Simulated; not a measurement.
A relaxed cell of ZnCd3O4 is given with its symmetry left out. The cell was found from a structure generator's guess, not taken from experiment.

The calculation used DFT PBE, scalar-relativistic, plane waves, PAW. Cutoff 420 eV, Γ-centred mesh, Gaussian smearing, no spin polarisation.

```
Zn Cd O
1.0
     3.51712    0.00000    0.00000
     0.00000    3.51712    0.00000
     0.00000    0.00000   10.10210
Zn Cd O
1 3 4
Direct
  0.00000 0.00000 0.50000
  0.00000 0.00000 0.00000
  0.50000 0.50000 0.26680
  0.50000 0.50000 0.73320
  0.50000 0.00000 0.13344
  0.00000 0.50000 0.40048
  0.50000 0.00000 0.59952
  0.00000 0.50000 0.86656
```

Energies over the elements count from the elements' standard structures at the same level (O₂ as a molecule), with no fitted energy shifts.

Problem. Find its symmetry and describe it.

Solution. P-4m2 (No. 115), with Zn and Cd ordered on zinc blende sites. Conventional cell: a = 3.517 Å, c = 10.102 Å. Zn is surrounded by 4 O at 2.03 Å; Cd on a site of symmetry -4m2 has 4 O at 2.22 Å; around Cd on a site of symmetry 2mm lie 4 O at 2.22 Å; around O on its first site lie 4 Cd at 2.22 Å; 1 more site not described.

Problem. How far does it lie from the elements in energy?

Solution. −1.09 eV/atom. Whether it is stable depends on the other phases of the system, which aren't compared here.

Problem. Is it a metal?

Solution. There is no gap on the 10×10×4 mesh, but valence and conduction bands meet within 0.015 eV, so at this level it has a zero gap rather than a metal's Fermi surface.

The last run used a 10×10×4 mesh (in the run's order of axes) for its 8-atom cell and Gaussian smearing of 0.10 eV. The zero gap may come from the functional, which often closes small gaps. Symmetry constrained the relaxation, so the result can be a saddle point.

Wall time of the runs with 8 atoms in the input, where recorded: PBE single point (3 runs), 14 to 70 s each; PBE cell relaxation (2 runs), 77 s to 2.2 min each. They ran on one thread of Intel Xeon at 2.7 GHz. Launch command: `dft run input.yaml --threads 1 --pin off --max-ram 2560MiB --backend cpu --events-out ev --progress --plain --runs-dir out`. Each time covers all that its run computed. The hosts were shared, so the times are rough. The program was a development build.
